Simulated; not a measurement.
## Au started on a C site in diamond, 64 atoms, charge +1

Theory: DFT, PBEsol, PAW, plane waves.

Input file:

```yaml
crystal:
  lattice:
    - [7.107606, 0.000000, 0.000000]
    - [0.000000, 7.107606, 0.000000]
    - [0.000000, 0.000000, 7.107606]
  atoms:
    - { symbol: C, position: [0.001630, 0.999081, 0.997671] }
    - { symbol: C, position: [0.997939, 0.998956, 0.496896] }
    - { symbol: C, position: [0.000096, 0.501293, 0.000371] }
    - { symbol: C, position: [0.999866, 0.497052, 0.503475] }
    - { symbol: C, position: [0.501250, 0.995238, 0.001539] }
    - { symbol: C, position: [0.500115, 0.001149, 0.500357] }
    - { symbol: C, position: [0.497071, 0.504362, 0.002829] }
    - { symbol: C, position: [0.124197, 0.124794, 0.127633] }
    - { symbol: C, position: [0.126582, 0.133542, 0.626939] }
    - { symbol: C, position: [0.124619, 0.626106, 0.122013] }
    - { symbol: C, position: [0.126754, 0.620569, 0.629669] }
    - { symbol: C, position: [0.625262, 0.125706, 0.127000] }
    - { symbol: C, position: [0.621512, 0.128475, 0.629348] }
    - { symbol: C, position: [0.624860, 0.629194, 0.125627] }
    - { symbol: C, position: [0.626995, 0.625102, 0.619721] }
    - { symbol: C, position: [0.251347, 0.250789, 0.998380] }
    - { symbol: C, position: [0.249229, 0.247374, 0.501373] }
    - { symbol: C, position: [0.253392, 0.748087, 0.001675] }
    - { symbol: C, position: [0.249495, 0.749265, 0.497698] }
    - { symbol: C, position: [0.746795, 0.251638, 0.000357] }
    - { symbol: C, position: [0.744861, 0.247078, 0.497206] }
    - { symbol: C, position: [0.748362, 0.750713, 0.999757] }
    - { symbol: C, position: [0.750917, 0.751746, 0.498937] }
    - { symbol: C, position: [0.374789, 0.379033, 0.124363] }
    - { symbol: C, position: [0.376024, 0.376571, 0.619454] }
    - { symbol: C, position: [0.380540, 0.874033, 0.124310] }
    - { symbol: C, position: [0.375296, 0.874759, 0.631181] }
    - { symbol: C, position: [0.871357, 0.372805, 0.124733] }
    - { symbol: C, position: [0.871847, 0.376084, 0.626386] }
    - { symbol: C, position: [0.878534, 0.880196, 0.123157] }
    - { symbol: C, position: [0.878070, 0.875437, 0.622751] }
    - { symbol: C, position: [0.252679, 0.001996, 0.248757] }
    - { symbol: C, position: [0.248252, 0.997363, 0.751151] }
    - { symbol: C, position: [0.250970, 0.498869, 0.249167] }
    - { symbol: C, position: [0.250818, 0.500492, 0.751978] }
    - { symbol: C, position: [0.751595, 0.996165, 0.248754] }
    - { symbol: C, position: [0.747922, 0.999316, 0.750098] }
    - { symbol: C, position: [0.752281, 0.499268, 0.248330] }
    - { symbol: C, position: [0.750880, 0.494025, 0.752086] }
    - { symbol: C, position: [0.373213, 0.127112, 0.372765] }
    - { symbol: C, position: [0.375710, 0.124301, 0.874431] }
    - { symbol: C, position: [0.375273, 0.625641, 0.376721] }
    - { symbol: C, position: [0.374407, 0.627941, 0.871890] }
    - { symbol: C, position: [0.874966, 0.122791, 0.370835] }
    - { symbol: C, position: [0.870582, 0.126089, 0.876505] }
    - { symbol: C, position: [0.876455, 0.624698, 0.372348] }
    - { symbol: C, position: [0.877157, 0.622611, 0.873433] }
    - { symbol: C, position: [0.998614, 0.247628, 0.251249] }
    - { symbol: C, position: [0.001645, 0.247440, 0.745172] }
    - { symbol: C, position: [0.003502, 0.753235, 0.250371] }
    - { symbol: C, position: [0.003992, 0.747122, 0.749023] }
    - { symbol: C, position: [0.499159, 0.249002, 0.245819] }
    - { symbol: C, position: [0.497575, 0.253561, 0.753901] }
    - { symbol: C, position: [0.495811, 0.748751, 0.249205] }
    - { symbol: C, position: [0.501680, 0.746477, 0.752402] }
    - { symbol: C, position: [0.125495, 0.373127, 0.374234] }
    - { symbol: C, position: [0.126104, 0.376239, 0.873701] }
    - { symbol: C, position: [0.125004, 0.873410, 0.371696] }
    - { symbol: C, position: [0.129095, 0.872507, 0.871666] }
    - { symbol: C, position: [0.624264, 0.377689, 0.376291] }
    - { symbol: C, position: [0.624205, 0.373859, 0.878083] }
    - { symbol: C, position: [0.623640, 0.871491, 0.376745] }
    - { symbol: C, position: [0.625055, 0.876628, 0.872450] }
    - { symbol: Au, position: [0.504339, 0.504493, 0.500977] }
  symmetry: { detect: false }
kpoints:
  mp_grid: { grid: [1, 1, 1], shift: [0.25, 0.25, 0.25] }
hamiltonian:
  xc: pbesol
total_charge: 1
scf:
  occupations: { method: fermi_dirac, width: 0.01 }
relax:
  f_tol: 0.03
  max_steps: 80
  escape_saddle: false
  adjacent_minimum: "off"
output:
  forces: true
  eigenvalues: true
  populations: true
  charged_corrections: { epsilon: 5.7 }
```

Started with:

```sh
dft run in.yaml --threads 7 --pin off --max-ram 13300MiB --runs-dir r --events-out ev --progress --plain
```

Output (machine lines and repeated set-up lines are left out; […] marks rows cut from tables):

```
Pseudopotentials: kind: paw
Functional definition: PBEsol
  exchange = pbesol_x
  correlation = pbesol_c
Crystal: 64 atoms, lattice volume = 359.062 Å³
Basis set: ecut = 420 eV, 7075 PW (Γ), exchange–correlation on 96×96×96 points (8 copies of the dense FFT grid, shifted against one another)
Bands: 199, of which v1, the nominal top of the filled ones, is band 135 counted from 1 (134 counted from 0)
Symmetry: 1 space group operations
k-points: 1
Non-local potential: C, projectors of the file, l = 0: 2, l = 1: 2, l = 2: 1
Non-local potential: Au, projectors of the file, l = 0: 3, l = 1: 2, l = 2: 2, l = 3: 1
PAW form: soft (Blöchl's): semilocal exchange-correlation on the pseudo side does not see the compensation charge
PAW frozen core: C, regenerated for the run's functional, and the local potential with it (the file was generated under x = pbe(κ = 0.804, μ = 0.2195149727645171), c = pbe(β = 0.06672455060314922))
[…]
Initial density: superposition of atomic densities (neutral atoms scaled as one to the charged cell's electrons: chi_scale 0, normalization atom), corrected by the library's trained network
Initial wavefunctions: pseudopotential atomic-orbital guess
Functional: x = pbesol(κ = 0.804, μ = 0.12345679012345678), c = pbesol(β = 0.046)
SCF iter   1: F=—  HF=-28527.642855 eV  |F-HF|=—  |Δ(HF+E_count)|=         —  Δρ=1.93e-2  dr2=1.69e0  ethr=1.77e-3  ⟨swp⟩=6.0  Hψ=860  notcnv=0  defer=18
[…]
SCF iter   2: F=—  HF=-28527.222005 eV  |F-HF|=—  |Δ(HF+E_count)|=   4.21e-1  Δρ=7.91e-3  dr2=1.96e-1  ethr=6.26e-4  ⟨swp⟩=4.0  Hψ=374  notcnv=0  defer=56
[…]
SCF 1 converged in 7 iterations: F = -28527.159153 eV  dr2 = 1.36e-5
[…]
relax step   1: F+E_penalty+E_count = -28527.15915282 eV  Δ(F+E_penalty+E_count) = +0.000e0 eV  max|allowed force component| = 2.480e1 eV/Å  Δτ_max = 0.0000 Å  (7 SCF iters, dr2 threshold 2.25e-5 eV, accepted)
Initial density: handed on by an earlier stage of this run
Initial wavefunctions: those handed on with the density
[…]
[…]
SCF 2 converged in 6 iterations: F = -28542.729329 eV  dr2 = 2.37e-7
[…]
relax step   2: F+E_penalty+E_count = -28542.72932907 eV  Δ(F+E_penalty+E_count) = -1.557e1 eV  max|allowed force component| = 9.038e0 eV/Å  Δτ_max = 0.1972 Å  (6 SCF iters, dr2 threshold 1.00e-4 eV, accepted)
[…]
relax step   3: F+E_penalty+E_count = -28546.33640140 eV  Δ(F+E_penalty+E_count) = -3.607e0 eV  max|allowed force component| = 5.081e0 eV/Å  Δτ_max = 0.2000 Å  (5 SCF iters, dr2 threshold 1.00e-4 eV, accepted)
[…]
relax step   4: F+E_penalty+E_count = -28548.00112176 eV  Δ(F+E_penalty+E_count) = -1.665e0 eV  max|allowed force component| = 1.941e0 eV/Å  Δτ_max = 0.0970 Å  (6 SCF iters, dr2 threshold 1.00e-4 eV, accepted)
[…]
relax step   5: F+E_penalty+E_count = -28547.91302901 eV  Δ(F+E_penalty+E_count) = +8.809e-2 eV  max|allowed force component| = 1.497e0 eV/Å  Δτ_max = 0.1307 Å  (6 SCF iters, dr2 threshold 1.00e-4 eV, rejected (line search))
[…]
relax step   6: F+E_penalty+E_count = -28548.22118778 eV  Δ(F+E_penalty+E_count) = -2.201e-1 eV  max|allowed force component| = 4.073e-1 eV/Å  Δτ_max = 0.0654 Å  (7 SCF iters, accepted)
[…]
relax step   7: F+E_penalty+E_count = -28548.23709631 eV  Δ(F+E_penalty+E_count) = -1.591e-2 eV  max|allowed force component| = 1.999e-1 eV/Å  Δτ_max = 0.0213 Å  (6 SCF iters, dr2 threshold 1.04e-5 eV, accepted)
[…]
relax step   8: F+E_penalty+E_count = -28548.24060591 eV  Δ(F+E_penalty+E_count) = -3.510e-3 eV  max|allowed force component| = 1.766e-1 eV/Å  Δτ_max = 0.0077 Å  (6 SCF iters, dr2 threshold 2.50e-6 eV, accepted)
[…]
relax step   9: F+E_penalty+E_count = -28548.24594525 eV  Δ(F+E_penalty+E_count) = -5.339e-3 eV  max|allowed force component| = 9.835e-2 eV/Å  Δτ_max = 0.0229 Å  (6 SCF iters, dr2 threshold 7.51e-6 eV, accepted)
preconditioner: auto → Resta (q_TF=auto, 2.602 Å⁻¹)  ε∞=4.5  [insulator: Δε(μ)=0.560 eV  Ē_g=16.868 eV  σ=0.010 eV  W_gap=1.00  n_scr=92 (ndim 8)  ℏωp=31.7 eV  f_vac=0.000  D(μ)=0.00/eV (n_scr^D=0)  ε∞_Penn≈4.5]
[…]
SCF 10 converged in 6 iterations: F = -28548.247431 eV  dr2 = 4.27e-9
  greatest PAW one-centre occupation: 1.000 electrons in one spin orbital (limit 2), on the Au atom at site 63 (counted from 0), in its partial waves of l = 0
relax step  10: F+E_penalty+E_count = -28548.24743080 eV  Δ(F+E_penalty+E_count) = -1.486e-3 eV  max|allowed force component| = 2.787e-2 eV/Å  Δτ_max = 0.0145 Å  (6 SCF iters, dr2 threshold 3.00e-6 eV, accepted)
[…]
preconditioner: auto → Resta (q_TF=auto, 2.602 Å⁻¹)  ε∞=4.5  [insulator: Δε(μ)=0.563 eV  Ē_g=16.868 eV  σ=0.010 eV  W_gap=1.00  n_scr=92 (ndim 8)  ℏωp=31.7 eV  f_vac=0.000  D(μ)=0.00/eV (n_scr^D=0)  ε∞_Penn≈4.5]
[…]
SCF iter   6: F=-28548.247431 eV  HF=-28548.247431 eV  |F-HF|=7.28e-12  |Δ(HF+E_count)|=  7.28e-12  Δρ=1.82e-8  dr2=7.74e-13  ethr=1.00e-12  ⟨swp⟩=1.0  Hψ=143  notcnv=0
SCF iter   7: F=-28548.247431 eV  HF=-28548.247431 eV  |F-HF|=7.28e-12  |Δ(HF+E_count)|=    0.00e0  Δρ=8.30e-9  dr2=1.37e-13  ethr=1.00e-12  ⟨swp⟩=1.0  Hψ=346  notcnv=0
SCF 11 converged in 7 iterations: F = -28548.247431 eV  dr2 = 1.37e-13
relax step  11: F+E_penalty+E_count = -28548.24743080 eV  Δ(F+E_penalty+E_count) = -2.256e-9 eV  max|allowed force component| = 2.785e-2 eV/Å  Δτ_max = 0.0000 Å  (7 SCF iters, accepted)
SCF converged after 7 iterations
Free energy (F): -28548.247431 eV
Harris-Foulkes:  -28548.247431 eV  (|F-HF|=7.28e-12)
Internal energy: -28548.247431 eV  (E = F + TS)
E sigma→0 (E₀):  -28548.247431 eV
Fermi energy:    15.934025 eV
--- Per-component energies (eV) ---
  E_band       = 946.132980
  E_kinetic    = 6449.525976
  E_local      = -6330.789767  (includes V_loc(G=0)·N_el)
  E_nonlocal   = 1766.715995
  E_hartree    = 1968.307094
  E_xc         = -3283.583811
  E_vxc        = -4081.903430  (∫ρ·V_xc dr)
  E_paw        = -15574.461339  (= ΣΔE_a)
  E_vpaw       = -794.031908  (= ΣTr[D̂ρ^β])
  E_aug_tail   = 0.001917  (compensation charges beyond the density's cutoff)
  E_ewald      = -13545.602307
  E_core_change = 1.638811  (= ΣΔE_core)
  E_smearing   = -0.000000  (= −TS)
  E_closure    = 0.000000  (closes the sum)
  E_deformation_potential = 22.659667  (in the stress; not in F)
  Σ components = -28548.247431   (vs F -28548.247431, Δ=0.00e0)
--- Forces (eV/Å), atoms counted from 1 ---
  atom   1  C      0.00733820     0.00205001    -0.00531820
  atom   2  C      0.01255045     0.00937800    -0.00235376
  atom   3  C      0.00679085    -0.00376063     0.00171814
  atom   4  C      0.00981160    -0.00746230     0.00127816
  atom   5  C     -0.00320432     0.00811193     0.00386511
  atom   6  C     -0.00856431     0.00638569     0.00094184
  atom   7  C     -0.00896440    -0.00044144     0.00056149
  atom   8  C      0.00235760     0.00075760     0.00605665
  atom   9  C      0.01047076     0.00818172    -0.00129143
  atom  10  C      0.01156234     0.00791733     0.01120485
  atom  11  C      0.00760330    -0.01136699    -0.00495563
  atom  12  C      0.00554347     0.01027444     0.00959391
  atom  13  C     -0.01435859     0.00157202    -0.00215888
  atom  14  C     -0.00986371    -0.00736873     0.00176393
  atom  15  C      0.00019680     0.02785366     0.02311646
  atom  16  C     -0.00549248    -0.00607990     0.00144201
  atom  17  C     -0.00163208     0.00136343     0.00596265
  atom  18  C     -0.00476208     0.00000420     0.00319957
  atom  19  C     -0.00303407    -0.00247281    -0.00195699
  atom  20  C     -0.00274969    -0.00646107     0.00374953
  atom  21  C     -0.00505308    -0.00348440     0.00118508
  atom  22  C     -0.00580603    -0.00578880    -0.00697921
  atom  23  C      0.00269352    -0.00099390    -0.01972095
  atom  24  C     -0.00195688    -0.00143035    -0.00102793
  atom  25  C     -0.01371115    -0.01315727    -0.01573402
  atom  26  C     -0.00433693    -0.00867455     0.01485125
  atom  27  C      0.00252365     0.00407386     0.01183319
  atom  28  C     -0.00558755    -0.00892716     0.01485668
  atom  29  C      0.00742841     0.00301675     0.00868700
  atom  30  C      0.01231765     0.01057313     0.00974682
  atom  31  C      0.00253450     0.00071459     0.00612975
  atom  32  C     -0.00899469     0.00799112    -0.00419203
  atom  33  C     -0.00778210     0.00797545    -0.00886929
  atom  34  C      0.00185220    -0.00549380     0.00584560
  atom  35  C     -0.00271838    -0.00996826    -0.00669535
  atom  36  C     -0.00156148     0.00415191    -0.00466580
  atom  37  C     -0.00507426     0.00090204    -0.01244996
  atom  38  C     -0.01447215     0.00200533     0.00879363
  atom  39  C     -0.00324903    -0.01577099    -0.00598756
  atom  40  C     -0.00242735     0.00292715     0.00381624
  atom  41  C      0.00034071     0.00521858    -0.01282010
  atom  42  C      0.00035722    -0.00946399    -0.00470464
  atom  43  C     -0.00624643     0.00814187     0.00508382
  atom  44  C     -0.00209436     0.00933233    -0.00195583
  atom  45  C      0.00363207     0.00956043     0.00068579
  atom  46  C      0.01412584     0.00549916     0.00755503
  atom  47  C      0.00310560     0.00356416    -0.00797366
  atom  48  C      0.01026672    -0.00913629    -0.00401149
  atom  49  C      0.00632658    -0.00757714    -0.00720133
  atom  50  C      0.00838922     0.00050380    -0.00819700
  atom  51  C      0.00710463    -0.00591787    -0.01208573
  atom  52  C     -0.00847323     0.00222694     0.00819271
  atom  53  C     -0.01400109    -0.00423001    -0.00070575
  atom  54  C     -0.00773693    -0.00542991     0.00479522
  atom  55  C     -0.00994380    -0.00213809    -0.00542043
  atom  56  C      0.00401093    -0.00359125     0.00291719
  atom  57  C      0.00766867    -0.00320426    -0.01733662
  atom  58  C      0.01164475    -0.00257816     0.00030151
  atom  59  C      0.01347736     0.00194053    -0.00182418
  atom  60  C     -0.02713238    -0.01834867    -0.01964886
  atom  61  C      0.00443968    -0.00107592     0.01016169
  atom  62  C      0.00201647     0.00885977     0.00545674
  atom  63  C      0.00015134    -0.00060000    -0.00441635
  atom  64  Au     0.02035174     0.00936565     0.00730895
  max |Σ_I F_I| component: 7.57e-7 eV/Å
--- Charged-cell corrections in eV (Makov–Payne, q = +1.000 e, ε = 5.700) ---
  F (periodic)     = -28548.247431  (uncorrected; the corrections below are reported, never added to it)
  E_corr1          = +0.504230  (monopole, q²α_M/2εL)
  F Makov-Payne    = -28547.743201  (F + E_corr1; no measured alignment; for a localised charge, not one spread in a band: unchecked)
--- Band table (eV) ---
  k-point 0: bands = ["-93.0203", "-44.6927", "-44.6047", "-44.3795", "-6.9643", "-5.8987", "-5.8911", "-5.6427", "-4.7623", "-4.7615", "-4.4995", "-3.6504", "-3.6401", "-3.6383", "-3.2850", "-2.6887", "-2.6782", "-2.5294", "-2.3977", "-2.3923", "-2.0888", "-1.6467", "-1.6292", "-1.4215", "-0.6661", "-0.6630", "-0.4840", "-0.3545", "-0.3253", "0.0015", "0.2667", "0.2813", "0.4351", "0.4568", "0.45 …
--- Relaxed structure (11 steps of the walk, 10 accepted, 0 SCFs on fresh bases) ---
  F+E_penalty+E_count = -28548.24743080 eV   max|allowed force component| = 2.785e-2 eV/Å
  atoms:
    - { symbol: C, position: [-0.00013650255796554217, 0.9996625835883207, 0.9991100197091727] }
    - { symbol: C, position: [1.0000876264179517, 0.9999016697085042, 0.5002002064143448] }
    - { symbol: C, position: [0.000647937349183811, 0.5008044859524982, 0.0008858099475702343] }
    - { symbol: C, position: [0.9996933782570672, 0.4997541538492747, 0.498528546706003] }
    - { symbol: C, position: [0.5010217998429213, 1.0004558760392015, 0.0008535071289664783] }
    - { symbol: C, position: [0.5000094725021531, -0.0005406187933821463, 0.49851183949867933] }
    - { symbol: C, position: [0.500145364956373, 0.499840034727853, -0.0016416663653226336] }
    - { symbol: C, position: [0.12482572533147084, 0.12460328078357534, 0.12435909773443021] }
    - { symbol: C, position: [0.11860255240562331, 0.11835311025579383, 0.6241199379773529] }
    - { symbol: C, position: [0.12317869387549579, 0.624602489888702, 0.12169017922886306] }
    - { symbol: C, position: [0.12366226242754752, 0.6244698539825012, 0.6240386286748735] }
    - { symbol: C, position: [0.6248355178530788, 0.12308193713133975, 0.12182267511187696] }
    - { symbol: C, position: [0.6246997139541894, 0.12356086821370495, 0.6239604464218386] }
    - { symbol: C, position: [0.6250410921619135, 0.6247683564148487, 0.12376083260520178] }
    - { symbol: C, position: [0.6633157408928234, 0.662516875505208, 0.6503473935808617] }
    - { symbol: C, position: [0.24916985646284326, 0.24893025183589895, 1.0003493004746418] }
    - { symbol: C, position: [0.2384895886114755, 0.23830391627068157, 0.49907111296902223] }
    - { symbol: C, position: [0.2503173165228504, 0.7489347771295614, -0.0022800326406469213] }
    - { symbol: C, position: [0.24657693010044923, 0.7530831095241748, 0.49898610444044983] }
    - { symbol: C, position: [0.7491761506963448, 0.2501038867718069, -0.0022496390900366434] }
    - { symbol: C, position: [0.7534360415174485, 0.24651361476663947, 0.49905361280482585] }
    - { symbol: C, position: [0.7511184677321648, 0.7508956470513799, 1.001064777542966] }
    - { symbol: C, position: [0.7612498239758914, 0.7609032989222455, 0.5024010755150994] }
    - { symbol: C, position: [0.3754103328004326, 0.3751683496542043, 0.12309389870937645] }
    - { symbol: C, position: [0.3378334126393297, 0.3378394189115358, 0.6430695581253656] }
    - { symbol: C, position: [0.37441080303846574, 0.8770547375950108, 0.12135952071181097] }
    - { symbol: C, position: [0.3767513665965128, 0.8762105210956211, 0.6250103093173902] }
    - { symbol: C, position: [0.8773022527993274, 0.37422593595448617, 0.1213547534679744] }
    - { symbol: C, position: [0.8765862351513439, 0.3764563895458115, 0.6251238122956249] }
    - { symbol: C, position: [0.8752256709420438, 0.8750482272954831, 0.12485808739596407] }
    - { symbol: C, position: [0.8816416621389264, 0.8814359282561828, 0.6243402307221281] }
    - { symbol: C, position: [0.24938424097699155, -0.0006229936269360792, 0.24804515328317045] }
    - { symbol: C, position: [0.24897540508980165, 0.9978212516564898, 0.7494568646143004] }
    - { symbol: C, position: [0.24568470633738787, 0.5003103484157045, 0.24503138058083346] }
    - { symbol: C, position: [0.2435750671779474, 0.4969372725982432, 0.7516526770105709] }
    - { symbol: C, position: [0.7499319822575506, 0.9996658280958114, 0.2485261925253771] }
    - { symbol: C, position: [0.7511660912706605, 1.001769393465164, 0.7500329944069354] }
    - { symbol: C, position: [0.7528698730456098, 0.49989840247546596, 0.246607749822184] }
    - { symbol: C, position: [0.7592247558230784, 0.5058764950415963, 0.7552508053374624] }
    - { symbol: C, position: [0.37399769311248027, 0.12226119242561347, 0.37395777655726214] }
    - { symbol: C, position: [0.3735535607263619, 0.12093423259965809, 0.8781826695796007] }
    - { symbol: C, position: [0.3526906819139198, 0.6444471158849988, 0.351204943031208] }
    - { symbol: C, position: [0.37754898834722544, 0.6246131034845113, 0.8734765932023176] }
    - { symbol: C, position: [0.8778939793130955, 0.12206464136155572, 0.37316798577775334] }
    - { symbol: C, position: [0.874373686771868, 0.12566424082960734, 0.8744965790609895] }
    - { symbol: C, position: [0.8768405033356322, 0.6264838457067539, 0.37526161628321103] }
    - { symbol: C, position: [0.8807440409640914, 0.6258846198636545, 0.8797652961648341] }
    - { symbol: C, position: [0.9995437766866775, 0.2491238851792571, 0.24802576749415622] }
    - { symbol: C, position: [-0.001877051340399352, 0.24871646613109036, 0.7495213517242645] }
    - { symbol: C, position: [-0.00010683285195535615, 0.7497642016155923, 0.24848999569323998] }
    - { symbol: C, position: [0.0019336642949616175, 0.7509613843678467, 0.7500682134407827] }
    - { symbol: C, position: [0.5006596662381778, 0.24574886731204215, 0.2452529666036667] }
    - { symbol: C, position: [0.4971850333907757, 0.24353981783073245, 0.7514669194488264] }
    - { symbol: C, position: [0.500056181405428, 0.7523736412897831, 0.24664047251114535] }
    - { symbol: C, position: [0.5061999316584033, 0.7587370777702779, 0.7551208428703479] }
    - { symbol: C, position: [0.12237499391144858, 0.3737087685232992, 0.3739003803117794] }
    - { symbol: C, position: [0.12110655909031653, 0.37335825199636674, 0.878316284309212] }
    - { symbol: C, position: [0.12225314816063769, 0.8777220362833403, 0.37314807144604195] }
    - { symbol: C, position: [0.12587265452182847, 0.8741582103420371, 0.8744870700928239] }
    - { symbol: C, position: [0.6450424041850104, 0.35308766640349576, 0.3515887360432844] }
    - { symbol: C, position: [0.6249174572559003, 0.37729442821718584, 0.8734466991757662] }
    - { symbol: C, position: [0.6266642219815322, 0.8764799838868726, 0.37532577206093043] }
    - { symbol: C, position: [0.6261413142117587, 0.8804702077275385, 0.8796637585276339] }
    - { symbol: Au, position: [0.5011933333401183, 0.5013671470166828, 0.5213054838714204] }
--- Löwdin populations: 64 sites ---
  site symbol       q [e]
     0      C      3.9779
     1      C      3.9747
[…]
    62      C      3.9702
    63     Au     17.6542
  spilling = 0.003679 (of n_electrons = 270.000000)
```

Absolute energies hang on the potentials; compare differences alone.

One k point and one spin start were run, so the state needn't be the lowest, and an added charge can sit in a band of the host.

Time: 24 s of wall time on 7 threads of a Neoverse-V2 processor, on a host shared with other runs; peak host memory 0.87 GiB.
